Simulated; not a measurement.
**Structure relaxation of LiGe**

Level of theory: DFT PBE, scalar-relativistic, plane waves, PAW. Cutoff 420 eV, Γ-centred k mesh, Gaussian smearing, no spin polarisation in the final step.

LiGe was placed on the rock salt structure type (Fm-3m, No. 225), with Li in place of Na, Ge in place of Cl, at a guessed volume.

```
CELL_PARAMETERS angstrom
0.00000 2.50509 2.50509
2.50509 0.00000 2.50509
2.50509 2.50509 0.00000
ATOMIC_POSITIONS crystal
Li 0.00000 0.00000 0.00000
Ge 0.50000 0.50000 0.50000
```

Cell and atoms relax at zero pressure; the relaxation can't lower the symmetry of the start. After a coarse first stage the cell is made exact in the group found at 0.06 Å.

Energies over the elements count from the elements' standard structures at the same level, with no empirical corrections.

Task: Which crystal results?

Result: It keeps Fm-3m (No. 225). The result has the rock salt structure. Conventional cell: a = 5.251 Å. Li has 6 Ge at 2.63 Å; around Ge lie 6 Li at 2.63 Å.

```xyz
2
Lattice="0.0000 2.6253 2.6253 2.6253 0.0000 2.6253 2.6253 2.6253 0.0000" Properties=species:S:1:pos:R:3 pbc="T T T"
Li    0.0000    0.0000    0.0000
Ge    2.6253    2.6253    2.6253
```

Task: What are its volume, energy, density and gap?

Result: The volume per atom is 18.09 Å³, the density is 3.65 g/cm³ and the energy over the elements is 0.20 eV/atom. The gap on the 18×18×18 mesh is 0 eV (a metal).

The final run used a 18×18×18 mesh on its 2-atom cell and 0.10 eV smearing. The k mesh leaves about 4 meV/atom of noise in metals. A later test with randomly moved atoms lowered the energy by 439 meV/atom on a coarse mesh, so it isn't stable against such moves and is likely a saddle point held by symmetry. The steps took about 18 core-seconds in all.

Cost: 6 runs of about 13 core-minutes in all, on Intel Xeon 6975P-C (Granite Rapids) (shared hosts).